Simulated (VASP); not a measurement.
# KF, self-consistent run: which settings are enough?

KF, molecule in box, 2 atoms in the cell. LDA; PAW potentials F, K_sv (LDA set). VASP 6.6.1. The cell is changed on purpose: last atom moved by 0.04 Å along z.

Wanted: energy within 10 meV/atom; forces within 0.05 eV/Å.

What the run is for: forces.

POSCAR:
```
KF
1.0
   11.0000000000      0.0000000000      0.0000000000
    0.0000000000     10.0000000000      0.0000000000
    0.0000000000      0.0000000000     10.0000000000
F K
1 1
Direct
    0.5858500000      0.4688700000      0.5502350000
    0.4165136400      0.5353300000      0.4605650000
```

The series start from Plane-wave cutoff (eV): 520; Precision mode (PREC): Accurate; Bands in all (NBANDS): 18; Projection operators (LREAL): Auto, ROPT -0.00025; Density mixing: defaults. Each series keeps the choices made before it, and each single choice may use up half of a tolerance.

## Plane-wave cutoff (eV)

| Plane-wave cutoff (eV) | Energy less reference (meV/atom) | Forces, largest deviation (eV/Å) | SCF iterations | Time (s) |
|---|---|---|---|---|
| 400 | -6 | 0.002 | 29 | 56 |
| 460 | 1 | 0.002 | 29 | 60 |
| 520 | 2 | 0.003 | 27 | 75 |
| 600 | 1 | 0.002 | 30 | 119 |
| 720 (reference) | 0 | 0.000 | 30 | 160 |

Chosen: 460, the loosest value from which every tighter one stays within half of the tolerance.

## Precision mode (PREC)

| Precision mode (PREC) | Energy less reference (meV/atom) | Forces, largest deviation (eV/Å) | SCF iterations | Time (s) |
|---|---|---|---|---|
| Low | -2 | 0.016 | 30 | 26 |
| Normal | 0 | 0.002 | 29 | 31 |
| Accurate (reference) | 0 | 0.000 | 29 | 60 |

Chosen: Low.

## Bands in all (NBANDS)

| Bands in all (NBANDS) | Energy less reference (meV/atom) | Forces, largest deviation (eV/Å) | SCF iterations | Time (s) |
|---|---|---|---|---|
| 9 | 0 | 0.000 | 30 | 13 |
| 10 | 0 | 0.000 | 30 | 12 |
| 12 | 0 | 0.000 | 29 | 16 |
| 14 | 0 | 0.000 | 23 | 15 |
| 18 | 0 | 0.000 | 30 | 26 |
| 28 (reference) | 0 | 0.000 | 30 | 33 |

Chosen: 9.

## Projection operators (LREAL)

| Projection operators (LREAL) | Energy less reference (meV/atom) | Forces, largest deviation (eV/Å) | SCF iterations | Time (s) |
|---|---|---|---|---|
| Auto, ROPT -0.005 | 3 | 0.051 | 31 | 13 |
| Auto, ROPT -0.002 | 1 | 0.011 | 30 | 12 |
| Auto, ROPT -0.001 | -1 | 0.006 | 30 | 15 |
| Auto, ROPT -0.0005 | 0 | 0.002 | 30 | 15 |
| Auto, ROPT -0.00025 | 0 | 0.001 | 30 | 13 |
| Auto, ROPT -0.0001 | 0 | 0.000 | 30 | 16 |
| False (reference) | 0 | 0.000 | 30 | 14 |

Chosen: Auto, ROPT -0.002.

## Density mixing

| Density mixing | Energy less reference (meV/atom) | Forces, largest deviation (eV/Å) | SCF iterations |
|---|---|---|---|
| defaults | 0 | 0.000 | 30 |
| AMIN=0.01 | 0 | 0.000 | 30 |
| AMIX=0.2 AMIN=0.01 | 0 | 0.000 | 33 |
| BMIX=3.0 AMIN=0.01 | 0 | 0.000 | 56 |
| AMIX=0.1 BMIX=0.0001 | 0 | 0.000 | 26 |
| AMIX=0.4 AMIN=0.6 IMIX=2 | 0 | 0.000 | 40 |
| AMIX=0.4 IMIX=1 | 0 | 0.000 | 82 |
| MIXPRE=0 | 0 | 0.000 | 30 |

Chosen: defaults.

## All choices together

| Input | Energy less reference (meV/atom) | Forces, largest deviation (eV/Å) |
|---|---|---|
| the program's defaults (naive) | 4 | 0.001 |
| chosen settings | -1 | 0.027 |
| reference settings throughout | 0 | 0.000 |

The tolerance is met.

Values of the reference run: Forces: -0.2761, 0.09153, -0.1229, 0.2761, -0.09153, 0.1229 eV/Å.

## The input

INCAR:
```
SYSTEM = KF
ALGO = Normal
EDIFF = 1E-6
EFERMI = MIDGAP
ENCUT = 460
GGA = CA
GGA_COMPAT = .FALSE.
ISIF = 0
ISMEAR = 0
LASPH = .TRUE.
LCHARG = .FALSE.
LREAL = Auto
LWAVE = .FALSE.
NBANDS = 9
NELM = 120
NELMDL = -8
PREC = Low
ROPT = -0.002 -0.002
SIGMA = 0.03
```

KPOINTS:
```
k-points
0
Gamma
  1 1 1
```

Commands:
```
cat potpaw_LDA.64/F/POTCAR potpaw_LDA.64/K_sv/POTCAR > POTCAR
mpirun -np 1 vasp_gam > vasp.out
```

The naive input happens to agree within the tolerance here, in 9.7 s.

The chosen input took VASP 6.6.1 12 s on 1 core (Intel Xeon Platinum 8488C (Sapphire Rapids)), a shared host.

## An input that fails: damping step far too long

The electronic loop stops at its limit of 62 steps.

Changes against the starting input:
```
- ALGO = Normal
- NELM = 120
+ ALGO = Damped
+ NELM = 62
+ TIME = 4.0
```
